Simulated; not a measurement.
(10−10) slab of wurtzite GaAs, 25.3 Å thick as cut, bare faces

PAW, plane waves, no spin–orbit coupling unless named; atoms relaxed with PBEsol, the curve by HSE06. The curve holds the local part of the PAW potentials, so its shape inside matter depends on the files.

```cif
data_structure
_symmetry_space_group_name_H-M 'P 1'
_symmetry_Int_Tables_number 1
_cell_length_a 6.5705
_cell_length_b 3.9889
_cell_length_c 38.3331
_cell_angle_alpha 90.000
_cell_angle_beta 90.000
_cell_angle_gamma 90.000
_cell_volume 1004.68
loop_
_atom_site_label
_atom_site_type_symbol
_atom_site_fract_x
_atom_site_fract_y
_atom_site_fract_z
_atom_site_occupancy
Ga1 Ga 0.98153 0.99834 0.19748 1
Ga2 Ga 0.99515 0.49856 0.28942 1
Ga3 Ga 0.99720 0.99893 0.37983 1
Ga4 Ga 0.99756 0.49884 0.46995 1
Ga5 Ga 0.99759 0.99879 0.55998 1
Ga6 Ga 0.99787 0.49858 0.64990 1
Ga7 Ga 0.99799 0.99840 0.73960 1
Ga8 Ga 0.05489 0.49841 0.81639 1
Ga9 Ga 0.55572 0.49844 0.18357 1
Ga10 Ga 0.49857 0.99877 0.26036 1
Ga11 Ga 0.49829 0.49871 0.35008 1
Ga12 Ga 0.49783 0.99910 0.44001 1
Ga13 Ga 0.49742 0.49864 0.53004 1
Ga14 Ga 0.49685 0.99852 0.62016 1
Ga15 Ga 0.49458 0.49847 0.71056 1
Ga16 Ga 0.48064 0.99855 0.80250 1
As1 As 0.36557 0.99843 0.19943 1
As2 As 0.37008 0.49877 0.29009 1
As3 As 0.37145 0.99870 0.37996 1
As4 As 0.37158 0.49906 0.46997 1
As5 As 0.37151 0.99865 0.56004 1
As6 As 0.37155 0.49851 0.65022 1
As7 As 0.37244 0.99848 0.74087 1
As8 As 0.39333 0.49856 0.83704 1
As9 As 0.89418 0.49836 0.16294 1
As10 As 0.87309 0.99858 0.25910 1
As11 As 0.87198 0.49892 0.34977 1
As12 As 0.87174 0.99884 0.43995 1
As13 As 0.87145 0.49880 0.53002 1
As14 As 0.87107 0.99857 0.62003 1
As15 As 0.86951 0.49839 0.70988 1
As16 As 0.86478 0.99842 0.80051 1
```

Planar mean of the electrostatic potential energy along the normal, from the vacuum level:

```json
{"z (Å)": "0.00", "v (eV)": "0.00"}
{"z (Å)": "0.28", "v (eV)": "0.00"}
{"z (Å)": "0.71", "v (eV)": "0.00"}
{"z (Å)": "0.99", "v (eV)": "0.00"}
{"z (Å)": "1.42", "v (eV)": "0.00"}
{"z (Å)": "1.70", "v (eV)": "0.00"}
{"z (Å)": "1.99", "v (eV)": "0.00"}
{"z (Å)": "2.41", "v (eV)": "0.00"}
{"z (Å)": "2.70", "v (eV)": "0.00"}
{"z (Å)": "2.98", "v (eV)": "0.00"}
{"z (Å)": "3.41", "v (eV)": "-0.01"}
{"z (Å)": "3.69", "v (eV)": "-0.02"}
{"z (Å)": "4.12", "v (eV)": "-0.06"}
{"z (Å)": "4.40", "v (eV)": "-0.13"}
{"z (Å)": "4.69", "v (eV)": "-0.29"}
{"z (Å)": "5.11", "v (eV)": "-0.92"}
{"z (Å)": "5.40", "v (eV)": "-2.07"}
{"z (Å)": "5.68", "v (eV)": "-3.42"}
{"z (Å)": "6.10", "v (eV)": "-4.47"}
{"z (Å)": "6.39", "v (eV)": "-6.13"}
{"z (Å)": "6.81", "v (eV)": "-9.80"}
{"z (Å)": "7.10", "v (eV)": "-10.93"}
{"z (Å)": "7.38", "v (eV)": "-10.26"}
{"z (Å)": "7.81", "v (eV)": "-8.47"}
{"z (Å)": "8.09", "v (eV)": "-7.15"}
{"z (Å)": "8.52", "v (eV)": "-3.97"}
{"z (Å)": "8.80", "v (eV)": "-2.99"}
{"z (Å)": "9.09", "v (eV)": "-4.02"}
{"z (Å)": "9.51", "v (eV)": "-6.65"}
{"z (Å)": "9.80", "v (eV)": "-7.25"}
{"z (Å)": "10.08", "v (eV)": "-8.15"}
{"z (Å)": "10.51", "v (eV)": "-10.54"}
{"z (Å)": "10.79", "v (eV)": "-9.39"}
{"z (Å)": "11.22", "v (eV)": "-7.37"}
{"z (Å)": "11.50", "v (eV)": "-6.84"}
{"z (Å)": "11.78", "v (eV)": "-5.48"}
{"z (Å)": "12.21", "v (eV)": "-3.02"}
{"z (Å)": "12.49", "v (eV)": "-3.68"}
{"z (Å)": "12.78", "v (eV)": "-5.76"}
{"z (Å)": "13.20", "v (eV)": "-7.21"}
{"z (Å)": "13.49", "v (eV)": "-7.92"}
{"z (Å)": "13.91", "v (eV)": "-10.41"}
{"z (Å)": "14.20", "v (eV)": "-9.71"}
{"z (Å)": "14.48", "v (eV)": "-7.94"}
{"z (Å)": "14.91", "v (eV)": "-6.99"}
{"z (Å)": "15.19", "v (eV)": "-5.82"}
{"z (Å)": "15.62", "v (eV)": "-3.11"}
{"z (Å)": "15.90", "v (eV)": "-3.44"}
{"z (Å)": "16.19", "v (eV)": "-5.46"}
{"z (Å)": "16.61", "v (eV)": "-7.15"}
{"z (Å)": "16.89", "v (eV)": "-7.75"}
{"z (Å)": "17.18", "v (eV)": "-9.35"}
{"z (Å)": "17.60", "v (eV)": "-9.99"}
{"z (Å)": "17.89", "v (eV)": "-8.15"}
{"z (Å)": "18.31", "v (eV)": "-7.08"}
{"z (Å)": "18.60", "v (eV)": "-6.10"}
{"z (Å)": "18.88", "v (eV)": "-4.03"}
{"z (Å)": "19.31", "v (eV)": "-3.25"}
{"z (Å)": "19.59", "v (eV)": "-5.13"}
{"z (Å)": "19.88", "v (eV)": "-6.74"}
{"z (Å)": "20.30", "v (eV)": "-7.61"}
{"z (Å)": "20.59", "v (eV)": "-9.03"}
{"z (Å)": "21.01", "v (eV)": "-10.22"}
{"z (Å)": "21.30", "v (eV)": "-8.39"}
{"z (Å)": "21.58", "v (eV)": "-7.39"}
{"z (Å)": "22.01", "v (eV)": "-6.34"}
{"z (Å)": "22.29", "v (eV)": "-4.36"}
{"z (Å)": "22.57", "v (eV)": "-3.02"}
{"z (Å)": "23.00", "v (eV)": "-4.77"}
{"z (Å)": "23.28", "v (eV)": "-6.57"}
{"z (Å)": "23.71", "v (eV)": "-7.50"}
{"z (Å)": "23.99", "v (eV)": "-8.72"}
{"z (Å)": "24.28", "v (eV)": "-10.43"}
{"z (Å)": "24.70", "v (eV)": "-8.68"}
{"z (Å)": "24.99", "v (eV)": "-7.47"}
{"z (Å)": "25.41", "v (eV)": "-6.52"}
{"z (Å)": "25.70", "v (eV)": "-4.70"}
{"z (Å)": "25.98", "v (eV)": "-3.08"}
{"z (Å)": "26.41", "v (eV)": "-4.40"}
{"z (Å)": "26.69", "v (eV)": "-6.33"}
{"z (Å)": "26.98", "v (eV)": "-7.12"}
{"z (Å)": "27.40", "v (eV)": "-8.43"}
{"z (Å)": "27.69", "v (eV)": "-10.28"}
{"z (Å)": "28.11", "v (eV)": "-9.04"}
{"z (Å)": "28.39", "v (eV)": "-7.59"}
{"z (Å)": "28.68", "v (eV)": "-6.99"}
{"z (Å)": "29.10", "v (eV)": "-5.08"}
{"z (Å)": "29.39", "v (eV)": "-3.25"}
{"z (Å)": "29.67", "v (eV)": "-3.23"}
{"z (Å)": "30.10", "v (eV)": "-6.27"}
{"z (Å)": "30.38", "v (eV)": "-7.84"}
{"z (Å)": "30.81", "v (eV)": "-9.72"}
{"z (Å)": "31.09", "v (eV)": "-10.70"}
{"z (Å)": "31.38", "v (eV)": "-10.67"}
{"z (Å)": "31.80", "v (eV)": "-7.25"}
{"z (Å)": "32.09", "v (eV)": "-5.15"}
{"z (Å)": "32.51", "v (eV)": "-3.80"}
{"z (Å)": "32.80", "v (eV)": "-2.82"}
{"z (Å)": "33.08", "v (eV)": "-1.38"}
{"z (Å)": "33.51", "v (eV)": "-0.43"}
{"z (Å)": "33.79", "v (eV)": "-0.20"}
{"z (Å)": "34.07", "v (eV)": "-0.09"}
{"z (Å)": "34.50", "v (eV)": "-0.03"}
{"z (Å)": "34.78", "v (eV)": "-0.01"}
{"z (Å)": "35.21", "v (eV)": "0.00"}
{"z (Å)": "35.49", "v (eV)": "0.00"}
{"z (Å)": "35.78", "v (eV)": "0.00"}
{"z (Å)": "36.20", "v (eV)": "0.00"}
{"z (Å)": "36.49", "v (eV)": "0.00"}
{"z (Å)": "36.77", "v (eV)": "0.00"}
{"z (Å)": "37.20", "v (eV)": "0.00"}
{"z (Å)": "37.48", "v (eV)": "0.00"}
{"z (Å)": "37.91", "v (eV)": "0.00"}
{"z (Å)": "38.19", "v (eV)": "0.00"}
```

Question: How far below the vacuum level do the top filled and the lowest empty level lie, by each functional?

Answer: PBEsol: 4.82 and 4.21 eV (gap 0.61 eV, a 4×6×1 mesh); HSE06: 5.22 and 3.71 eV (gap 1.51 eV, a 3×4×1 mesh). Either level can be a surface state and not a band edge of the crystal.

Wall times with 32 atoms in the input: PBEsol relaxation, 30 s; HSE06 single point, 83 s. They ran on one NVIDIA GB300 GPU, with 8 threads of Arm Neoverse V2. Launch command: `dft run in.yaml --threads 8 --pin off --max-ram 118750MiB --runs-dir r --events-out ev --progress --plain --backend cuda --devices 0,`. This isn't a like-for-like benchmark. The hosts were shared, so the times are rough. The program was a development build.
